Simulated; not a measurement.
## How much does Li in Al(100), 2x2 scatter?

Aim: the resistance that Li in Al(100), 2x2 adds to the host.

Method: plane-wave DFT, PBE, PAW files; ballistic transport by layer matching (Landauer), zero bias; PAW set soft_1, in the first sound run; inputs show where later runs differ.

### 1. Starting point

The cell holds 48 atoms: 47 Al and 1 Li. Cell: a = 5.725 Å, b = 5.725 Å, c = 24.288 Å, α = 90.0°, β = 90.0°, γ = 90.0°. It derives from Al. Regions: lead, 24 atoms (24 Al); scattering region, 24 atoms (23 Al and 1 Li). The structure is stacked along c, and the current runs across the ab planes.

### 2. Transmission at ideal sites

The defect sits in one plane of the supercell, all atoms on ideal sites; the layers about the cell's end are the lead. The mesh across the current, 10×10, is finer than the density's, because channels open and close sharply across the zone. Energies from -0.1 to 0.1 eV in steps of 0.05 eV are too few for the program's thermal sum, so it prints no conductance; for a metal the transmission near the Fermi level serves, at a fraction of the cost.

The input, input.yaml:

```yaml
crystal:
  lattice:
    - [5.7246940741, 0.0, 0.0]
    - [0.0, 5.7246940741, 0.0]
    - [0.0, 0.0, 24.28782]
  atoms:
    - { symbol: Al, position: [0.0, 0.0, 0.0416666667] }
    - { symbol: Al, position: [0.0, 0.5, 0.0416666667] }
    - { symbol: Al, position: [0.5, 0.0, 0.0416666667] }
    - { symbol: Al, position: [0.5, 0.5, 0.0416666667] }
    - { symbol: Al, position: [0.25, 0.25, 0.125] }
    - { symbol: Al, position: [0.25, 0.75, 0.125] }
    - { symbol: Al, position: [0.75, 0.25, 0.125] }
    - { symbol: Al, position: [0.75, 0.75, 0.125] }
    - { symbol: Al, position: [0.0, 0.0, 0.2083333333] }
    - { symbol: Al, position: [0.0, 0.5, 0.2083333333] }
    - { symbol: Al, position: [0.5, 0.0, 0.2083333333] }
    - { symbol: Al, position: [0.5, 0.5, 0.2083333333] }
    - { symbol: Al, position: [0.25, 0.25, 0.2916666667] }
    - { symbol: Al, position: [0.25, 0.75, 0.2916666667] }
    - { symbol: Al, position: [0.75, 0.25, 0.2916666667] }
    - { symbol: Al, position: [0.75, 0.75, 0.2916666667] }
    - { symbol: Al, position: [0.0, 0.0, 0.375] }
    - { symbol: Al, position: [0.0, 0.5, 0.375] }
    - { symbol: Al, position: [0.5, 0.0, 0.375] }
    - { symbol: Al, position: [0.5, 0.5, 0.375] }
    - { symbol: Al, position: [0.25, 0.25, 0.4583333333] }
    - { symbol: Al, position: [0.25, 0.75, 0.4583333333] }
    - { symbol: Al, position: [0.75, 0.25, 0.4583333333] }
    - { symbol: Al, position: [0.75, 0.75, 0.4583333333] }
    - { symbol: Li, position: [0.0, 0.0, 0.5416666667] }
    - { symbol: Al, position: [0.0, 0.5, 0.5416666667] }
    - { symbol: Al, position: [0.5, 0.0, 0.5416666667] }
    - { symbol: Al, position: [0.5, 0.5, 0.5416666667] }
    - { symbol: Al, position: [0.25, 0.25, 0.625] }
    - { symbol: Al, position: [0.25, 0.75, 0.625] }
    - { symbol: Al, position: [0.75, 0.25, 0.625] }
    - { symbol: Al, position: [0.75, 0.75, 0.625] }
    - { symbol: Al, position: [0.0, 0.0, 0.7083333333] }
    - { symbol: Al, position: [0.0, 0.5, 0.7083333333] }
    - { symbol: Al, position: [0.5, 0.0, 0.7083333333] }
    - { symbol: Al, position: [0.5, 0.5, 0.7083333333] }
    - { symbol: Al, position: [0.25, 0.25, 0.7916666667] }
    - { symbol: Al, position: [0.25, 0.75, 0.7916666667] }
    - { symbol: Al, position: [0.75, 0.25, 0.7916666667] }
    - { symbol: Al, position: [0.75, 0.75, 0.7916666667] }
    - { symbol: Al, position: [0.0, 0.0, 0.875] }
    - { symbol: Al, position: [0.0, 0.5, 0.875] }
    - { symbol: Al, position: [0.5, 0.0, 0.875] }
    - { symbol: Al, position: [0.5, 0.5, 0.875] }
    - { symbol: Al, position: [0.25, 0.25, 0.9583333333] }
    - { symbol: Al, position: [0.25, 0.75, 0.9583333333] }
    - { symbol: Al, position: [0.75, 0.25, 0.9583333333] }
    - { symbol: Al, position: [0.75, 0.75, 0.9583333333] }
kpoints:
  mp_grid: { grid: [4, 4, 1] }
hamiltonian:
  xc: pbe
  pseudopotentials: { kind: paw, paw: { folder: soft_1 } }
scf:
  occupations: { method: fermi_dirac, width: 0.1 }
output:
  transmission: { leads: [[0, 4]], kmesh: [10, 10], e_range: [-0.1, 0.1], de: 0.05 }
  write_potential: true
  write_density: true
  volumetric_format: npy
  elf: true
```

Command:

```sh
$ dft run input.yaml --threads 4 --pin off --max-ram 15360MiB --backend cpu --events-out ev --progress --plain --runs-dir out
```

Numbers of over 12 decimals in the logs are rounded to 6 here.

Output:

```text
Engine: dft, aarch64-unknown-linux-gnu
Pseudopotentials: kind: paw
Pseudopotential: Al, paw, valence charge 3, recommended cutoff 420 eV (normal), soft_1/Al.paw
Pseudopotential: Li, paw, valence charge 3, recommended cutoff 420 eV (normal), soft_1/Li.paw
Functional definition: PBE
  parameter kappa = 0.804
  parameter beta = 0.066725
  exchange = pbe_x(kappa = kappa, mu = beta*pi^2/3)
  correlation = pbe_c(beta = beta)
Crystal: 48 atoms, lattice volume = 795.963 Å³
Basis set: ecut = 420 eV, 15629 PW (Γ)
Bands: 120, of which v1, the nominal top of the filled ones, is band 72 counted from 1 (71 counted from 0)
Symmetry: 16 space group operations
Space group: P4/mmm (ITA 123), of the structure as read, at distance tolerance 9.3e-5 Å
k-points: 6 of 16
Non-local potential: Al, projectors of the file, l = 0: 2, l = 1: 2, l = 2: 1
Non-local potential: Li, projectors of the file, l = 0: 3, l = 1: 2, l = 2: 1
PAW form: soft (Blöchl's): semilocal exchange-correlation on the pseudo side does not see the compensation charge
PAW one-centre angular grid: Al, 110 points (default); XC on 64 Gauss nodes
PAW one-centre angular grid: Li, 110 points (default); XC on 96 Gauss nodes
Initial density: superposition of atomic densities (chi_scale 0.1, normalization cell, long waves kept (reshape's long-wave potential 0.43 eV rms))
Initial wavefunctions: pseudopotential atomic-orbital guess
Functional: x = pbe(κ = 0.804, μ = 0.219515), c = pbe(β = 0.066725)
SCF iter   1: F=—  HF=-25471.450393 eV  |F-HF|=—  |Δ(HF+E_count)|=         —  Δρ=2.51e-2  dr2=1.31e2  ethr=3.10e-3  ⟨swp⟩=6.5  Hψ=3665  notcnv=0  defer=16
preconditioner: auto → Kerker (q_TF=auto, 2.052 Å⁻¹)  [metal: Δε(μ)=0.028 eV  Ē_g=6.685 eV  σ=0.100 eV  W_gap=0.07  n_scr=110 (ndim 8)  ℏωp=15.7 eV  f_vac=0.000  D(μ)=24.41/eV (n_scr^D=166)]
SCF iter   2: F=—  HF=-25469.144081 eV  |F-HF|=—  |Δ(HF+E_count)|=    2.31e0  Δρ=1.59e-2  dr2=3.35e1  ethr=3.10e-3  ⟨swp⟩=2.7  Hψ=911  notcnv=0  defer=45
SCF iter   3: F=—  HF=-25467.657822 eV  |F-HF|=—  |Δ(HF+E_count)|=    1.49e0  Δρ=2.62e-3  dr2=7.47e-2  ethr=3.10e-3  ⟨swp⟩=2.7  Hψ=975  notcnv=0  defer=55
SCF iter   4: F=—  HF=-25467.624394 eV  |F-HF|=—  |Δ(HF+E_count)|=   3.34e-2  Δρ=3.06e-4  dr2=2.91e-3  ethr=5.18e-5  ⟨swp⟩=2.2  Hψ=931  notcnv=0  defer=78
SCF iter   5: F=—  HF=-25467.623858 eV  |F-HF|=—  |Δ(HF+E_count)|=   5.36e-4  Δρ=7.96e-5  dr2=2.73e-4  ethr=2.02e-6  ⟨swp⟩=1.8  Hψ=715  notcnv=0  defer=78
SCF iter   6: F=—  HF=-25467.623835 eV  |F-HF|=—  |Δ(HF+E_count)|=   2.32e-5  Δρ=1.93e-5  dr2=1.81e-5  ethr=1.90e-7  ⟨swp⟩=2.0  Hψ=815  notcnv=0  defer=78
SCF iter   7: F=—  HF=-25467.623853 eV  |F-HF|=—  |Δ(HF+E_count)|=   1.77e-5  Δρ=3.45e-6  dr2=9.14e-7  ethr=1.26e-8  ⟨swp⟩=2.0  Hψ=845  notcnv=0  defer=78
SCF iter   8: F=-25467.623853 eV  HF=-25467.623853 eV  |F-HF|=1.30e-8  |Δ(HF+E_count)|=   4.73e-8  Δρ=4.89e-7  dr2=1.43e-8  ethr=6.94e-11  ⟨swp⟩=16.0  Hψ=3037  notcnv=0
SCF 1 converged in 8 iterations: F = -25467.623853 eV  dr2 = 1.43e-8
  greatest PAW one-centre occupation: 1.000 electrons in one spin orbital (limit 2), on the Li atom at site 24 (counted from 0), in its partial waves of l = 0
transmission: 68 of 651 steps passed
transmission: 138 of 651 steps passed
[...]
transmission: 651 of 651 steps passed
SCF converged after 8 iterations
Free energy (F): -25467.623853 eV
Harris-Foulkes:  -25467.623853 eV  (|F-HF|=1.30e-8)
Internal energy: -25466.844053 eV  (E = F + TS)
E sigma→0 (E₀):  -25467.233953 eV
Entropy (-TS):   -0.779800 eV (-16.246 meV/atom)
Fermi energy:    7.664025 eV
--- Per-component energies (eV) ---
  E_band       = 403.171106
  E_kinetic    = 1069.271546
  E_local      = 355.828652  (includes V_loc(G=0)·N_el)
  E_nonlocal   = 449.690479
  E_hartree    = 44.194297
  E_xc         = -1777.090457
  E_vxc        = -1378.426478  (∫ρ·V_xc dr)
  E_paw        = -22085.885567  (= ΣΔE_a)
  E_vpaw       = -181.581574  (= ΣTr[D̂ρ^β])
  E_aug_tail   = 0.000156  (compensation charges beyond the density's cutoff)
  E_ewald      = -3522.853159
  E_smearing   = -0.779800  (= −TS)
  E_closure    = -0.000000  (closes the sum)
  Σ components = -25467.623853   (vs F -25467.623853, Δ=0.00e0)
--- Band table (eV; the first three rows and the last of 6) ---
  k-point 0: bands = [... 68 lower, 6.9982, 6.9982, 7.0748, 7.0821, 7.0929, 7.1054, 7.1098, 7.1491, ... 44 higher]
  k-point 1: bands = [... 68 lower, 7.3316, 7.3985, 7.4219, 7.4350, 7.4406, 7.5103, 7.6019, 8.0271, ... 44 higher]
  k-point 2: bands = [... 68 lower, 7.4280, 7.4392, 7.4469, 7.5725, 7.7286, 8.0973, 8.0974, 8.1205, ... 44 higher]
  k-point 5: bands = [... 68 lower, 7.9519, 8.0166, 8.0344, 8.1075, 8.1075, 8.5722, 8.5776, 8.5809, ... 44 higher]
--- Transmission ---
  basis      : 293 plane waves across, 31 finite elements along
  points     : 21, standing for a mesh of 10 x 10
  energies   : 5 from -0.100000 to 0.100000 eV about the Fermi level, 0.050000 eV apart; the leads are filled to 0.000000 eV, and channels, transmission and decay are at 0.000000 eV
  crystal 0  : Al4, at the sites [0, 4], period 2.0240 Å, over 22.26 Å; its Hamiltonian steps by up to 14.0 meV
    offset         : up to 0.0000 Å between an atom of the period and one for which it stands
    channels       : 6.130000e0 a spin
    conductance    : none, the energies end too early or step too widely for 300 K: set another output.transmission.e_range or a lower de, or, where they end at an eighth of basis.ecutwfc, a higher one
  junction   : crystal 0 to crystal 0, 1.33 to 23.59 Å
    transmission   : 5.405431e0 a spin
    conductance    : none, the energies end too early or step too widely for 300 K: set another output.transmission.e_range or a lower de, or, where they end at an eighth of basis.ecutwfc, a higher one
```

Elapsed: 4.1 min, on 4 threads of Arm Neoverse V1, shared host; peak memory 2.4 GiB; 16 min of CPU time.

This step gave:

* free energy: -25467.6239 eV
* energy at zero smearing: -25467.2340 eV
* Fermi energy: 7.664 eV
* cell area: 32.77 Å²
* transmission per spin nearest the Fermi level: 5.405
* open channels per spin nearest the Fermi level: 6.13
* step of the lead's potential: 14 meV

Per spin. Transmission, zone mean against energy, zero at the Fermi level:

```csv
energy (eV),"transmission, zone mean"
-0.1000,5.51
-0.0500,5.47
0.0000,5.41
0.0500,5.57
0.1000,5.60
```

Per spin. The open channels, zone mean, lead by energy, zero at the Fermi level:

```csv
energy (eV),"open channels, zone mean, lead"
-0.1000,6.21
-0.0500,6.29
0.0000,6.13
0.0500,6.37
0.1000,6.49
```

Transmission over k1 and k2. At 0.0000 eV from the Fermi level.

Values, 10 rows by 10 columns:
```
2.98 3.95 3.45 5.74 5.81 5.83 5.81 5.74 3.45 3.95
5.29 3.45 4.92 5.82 5.88 5.86 5.88 5.82 4.92 3.45
6.82 5.74 5.82 4.94 4.94 6.22 4.94 4.94 5.82 5.74
6.91 5.81 5.88 4.94 7.37 4.72 7.37 4.94 5.88 5.81
6.92 5.83 5.86 6.22 4.72 7.71 4.72 6.22 5.86 5.83
6.91 5.81 5.88 4.94 7.37 4.72 7.37 4.94 5.88 5.81
6.82 5.74 5.82 4.94 4.94 6.22 4.94 4.94 5.82 5.74
5.29 3.45 4.92 5.82 5.88 5.86 5.88 5.82 4.92 3.45
2.98 3.95 3.45 5.74 5.81 5.83 5.81 5.74 3.45 3.95
2.83 2.98 5.29 6.82 6.91 6.92 6.91 6.82 5.29 2.98
```
Columns: k1 (b1) from -0.5 to 0.4; rows upwards: k2 (b2) from -0.5 to 0.4.

Open channels over k1 and k2. At 0.0000 eV from the Fermi level.

Ten even steps from '_' (4.00) to '@' (9.00):
```
__==__==========__==
==__==**======**==__
%%==**==::%%::==**==
%%====::@@::@@::====
%%====%%::@@::%%====
%%====::@@::@@::====
%%==**==::%%::==**==
==__==**======**==__
__==__==========__==
____==%%%%%%%%%%==__
```
Columns: k1 (b1) from -0.5 to 0.4; rows upwards: k2 (b2) from -0.5 to 0.4.

ELF in the ca plane at fractional y = 0.000, with atoms of Al and Li within 0.2 Å of it. It is the smooth field of the valence electrons, not physical close to the nuclei.

Values, 8 rows by 16 columns, each cell a mean:
```
0.41 0.29 0.45 0.36 0.41 0.28 0.46 0.34 0.18 0.28 0.29 0.38 0.42 0.27 0.46 0.35
0.61 0.61 0.58 0.57 0.61 0.61 0.58 0.62 0.46 0.36 0.60 0.59 0.60 0.61 0.58 0.56
0.60 0.58 0.55 0.53 0.60 0.58 0.55 0.57 0.65 0.60 0.62 0.53 0.59 0.58 0.56 0.52
0.33 0.25 0.41 0.32 0.34 0.24 0.41 0.31 0.36 0.25 0.42 0.30 0.34 0.23 0.43 0.30
0.41 0.29 0.45 0.36 0.42 0.29 0.45 0.37 0.45 0.30 0.48 0.35 0.42 0.28 0.46 0.35
0.61 0.62 0.58 0.57 0.61 0.62 0.57 0.62 0.65 0.61 0.65 0.58 0.60 0.62 0.58 0.56
0.60 0.58 0.55 0.52 0.59 0.58 0.56 0.56 0.35 0.23 0.53 0.55 0.59 0.57 0.56 0.52
0.33 0.26 0.41 0.32 0.34 0.25 0.42 0.28 0.21 0.43 0.22 0.34 0.34 0.24 0.42 0.30
```
Columns run along c (16.0 Å, from fractional 0.17 to 0.83 of the cell), rows up along a (5.7 Å). Atoms in or near the plane, at fractional coordinates: Al at (0.21, 0.00), Al at (0.21, 0.50), Al at (0.38, 0.00), Al at (0.38, 0.50), Li at (0.54, 0.00), Al at (0.54, 0.50), Al at (0.71, 0.00), Al at (0.71, 0.50).

Valence density in the ca plane at fractional y = 0.000, with atoms of Al and Li within 0.2 Å of it. It is the smooth field of the valence electrons, not physical close to the nuclei.

Ten steps, logarithmic in the rise over the least value, from '0' (0.1 e/Å³) to '9' (7.6 e/Å³), each cell a mean:
```
21001211111210012211100278500011121001221111
22212221111222122211110012101111122212221111
22222222222222222222211100011122222222222222
22222222222222222222221111111222222222222222
22222222222222222222222222222222222222222222
22112221111221122211112211222111122212221111
21001211111210012211112100122111121001221111
21001211111210012111112100122111121000221111
22111221111221112211112211122111122111221111
22222221112222222211122222222211222222221112
22222222222222222222222111112222222222222222
22222222222222222222211111111222222222222222
22222221112222222211111000001111222222221112
22111221111221112211100156300111122111221111
21001211111210012111000389710001121000221111
```
Columns run along c (16.0 Å, from fractional 0.17 to 0.83 of the cell), rows up along a (5.7 Å). Atoms in or near the plane, at fractional coordinates: Al at (0.21, 0.00), Al at (0.21, 0.50), Al at (0.38, 0.00), Al at (0.38, 0.50), Li at (0.54, 0.00), Al at (0.54, 0.50), Al at (0.71, 0.00), Al at (0.71, 0.50).

Electrostatic potential energy in the ca plane at fractional y = 0.000, with atoms of Al and Li within 0.2 Å of it. With pseudopotentials it is smooth inside the atoms' cores, unlike the true potential.

Ten even steps from '0' (-10 eV) to '9' (11 eV), each cell a mean:
```
41683279998506832799998400168999851583179998
73011589998730115899998743689999873111588998
87556888888875568888889888899888887656888888
98778898888988788988889988899888898878898888
87556888888875568888888755688888887556888888
72111589998731115899987311158999873111588998
41683279998506832799985168327999851583179998
41894179998418941799985189516999851795169998
61341379998613413799986124137999861241379998
85224788888852237888888522368888885323688888
88777888888887778888889877889888888777898888
88777888888887778888889988899888888777898888
85224788888852247888899876789988885223688888
61341379998612413799998610378999861241379998
41894179998419941799998300058999851896169998
```
Columns run along c (16.0 Å, from fractional 0.17 to 0.83 of the cell; values clipped at the 3rd and 97th percentile), rows up along a (5.7 Å). Atoms in or near the plane, at fractional coordinates: Al at (0.21, 0.00), Al at (0.21, 0.50), Al at (0.38, 0.00), Al at (0.38, 0.50), Li at (0.54, 0.00), Al at (0.54, 0.50), Al at (0.71, 0.00), Al at (0.71, 0.50).

Over the solved energies the transmission per spin lies between 5.41 and 5.60, out of 6.30 channels of the lead on average (up to 6.49).

### 3. Resistance at ideal sites

This step: plane-wave DFT, PBE, PAW files; ballistic transport by layer matching (Landauer), zero bias; area resistance of the defect plane and resistivity an atomic per cent; PAW set soft_1.

This step gave:

| Quantity | Value |
| --- | --- |
| area resistance | 0.09623 fΩ m² |
| T over the leads' mean channel count | 0.8753 |
| resistivity per at.% scaled from this dense plane, with the factor 3/4 for isotropic scattering | 1.426 µΩ cm |

Averaged over the energies near the Fermi level, 87.5 % of the channels pass, which makes 0.0962 fΩ m².

By hand, with T and the leads' channels N averaged over the energies near the Fermi level: RA = A (h/2e²)(1/T − 1/N) = 32.77×10⁻²⁰ m² × 12 906 Ω × (1/5.482 − 1/6.263) = 0.0962 fΩ m². Per atomic per cent: RA × A / V_atom × 0.01 × 3/4 = 1.43 µΩ cm, with the host's V_atom = 16.58 Å³.

(Continued in part 2 of 2.)

[Logs are printed without paths, hosts, clocks, repeated set-up lines and the standing remarks that a program may print on its own settings, such as how far it seeks lower states.]

[Hosts, paths, dates, database ids (printed as entryN), source tags and the programs' standing remarks are cut or masked in the printed files.]
